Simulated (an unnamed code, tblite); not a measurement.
# KH with GFN2-xTB from a Python script

These are simulated results from tblite 0.8.0, not measurements. The cell was built from a prototype and was relaxed with r2SCAN in plane waves (unnamed code). It may be hypothetical. It is a single sheet, repeated along a and b, with vacuum along c. All runs are without spin polarisation.

In-plane lattice: a = 4.477 Å, b = 4.477 Å, γ = 120.0°; thickness between the outer nuclei 0.00 Å. K is surrounded by 3 H at 2.59 Å; H is surrounded by 3 K at 2.59 Å.

tblite solves periodic systems at the zone centre alone, so the script builds a cluster of 3×3×1 conventional cells (18 atoms), which folds in a coarse mesh of k points.

Input script:

```python
import json
from ase import Atoms
from ase.build import make_supercell
from ase.units import Bohr, GPa, Hartree
from tblite.interface import Calculator

atoms = Atoms(['K', 'H'],
              cell=[[4.47743466, 0.0, 0.0], [-2.23871733, 3.87757216, 0.0], [0.0, 0.0, 24.6]],
              scaled_positions=[[0.333333333, 0.666666667, 0.333333333], [0.666666667, 0.333333333, 0.333333333]],
              pbc=True)
cluster = make_supercell(atoms, [[3, 0, 0], [0, 3, 0], [0, 0, 1]])
calc = Calculator('GFN2-xTB', cluster.numbers, cluster.positions / Bohr, lattice=cluster.cell[:] / Bohr, periodic=cluster.pbc)
calc.set('temperature', 0.02 / Hartree)
calc.set('max-iter', 150)
res = calc.singlepoint()
levels = res.get('orbital-energies') * Hartree
nv = round(res.get('orbital-occupations').sum() / 2)
cells = len(cluster) // len(atoms)
out = {'energy_per_cell': res.get('energy') * Hartree / cells, 'homo': levels[nv - 1], 'lumo': levels[nv],
       'stress': (-res.get('virial') * Hartree / cluster.get_volume() / GPa).tolist(), 'charges': res.get('charges')[:len(atoms)].tolist(), 'electrons': 2 * nv / cells}
json.dump(out, open('results.json', 'w'))
for key, value in out.items():
    print(key, value)
```

Command: `python run.py`.

The log:

```
------------------------------------------------------------
  cycle        total energy    energy error   density error
------------------------------------------------------------
      1     -6.452971914890  -6.4562834E+00   5.2975187E-01
      2     -6.598054809691  -1.4508289E-01   2.8035146E-01
      3     -6.646431501515  -4.8376692E-02   3.6194452E-01
      4     -6.668374964711  -2.1943463E-02   2.0830014E-01
      5     -6.673759125692  -5.3841610E-03   1.0676740E-01
      6     -6.674789474358  -1.0303487E-03   4.3387620E-02
      7     -6.674901315862  -1.1184150E-04   2.7998005E-02
      8     -6.674963023790  -6.1707928E-05   1.6739078E-02
      9     -6.674994232553  -3.1208763E-05   6.0388453E-03
     10     -6.674998403613  -4.1710605E-06   2.0411940E-03
     11     -6.674998911852  -5.0823810E-07   3.9377751E-04
     12     -6.674998927762  -1.5910738E-08   8.9680100E-05
     13     -6.674998927964  -2.0187141E-10   9.6521216E-05
     14     -6.674998929214  -1.2494876E-09   3.9363952E-05
     15     -6.674998929446  -2.3262903E-10   1.1636719E-06
------------------------------------------------------------

energy_per_cell -20.181774731266838
homo -10.17191194771283
lumo -5.141542283228265
stress [[-0.43837923176971905, -1.1371329336119584e-05, -4.877923629135817e-16], [-1.1371329336099578e-05, -0.43839236144021804, -5.1327688092039867e-17], [-4.877923629135817e-16, -5.1327688092039867e-17, 0.05590209380891529]]
charges [0.5887062483634289, -0.5887060692404478]
electrons 2.0
```

The cycle table is in hartree for the whole cluster, and the lines after it are in eV (the energy for one cell). The printed stress is in GPa and positive in compression, and the pressure is its mean diagonal, here averaged over the vacuum too.

GFN2-xTB gives a gap of 5.03 eV. On the same cell, plane-wave PBE (unnamed code, 6×6×1 k points and the special points) gives a gap of 3.00 eV and r2SCAN a gap of 3.57 eV; on shared hosts these took about 5.4 and 21 core-seconds on the 2-atom cell. Semilocal gaps usually lie below measured ones. xTB was fitted to molecules, so gaps, charges and pressures of solids can be far off, and the gap also depends on the size of the cluster.

xTB was fitted mostly to molecules, and a small cluster samples few k points, so gaps, pressures and kinks along a curve can be far from a solid's.
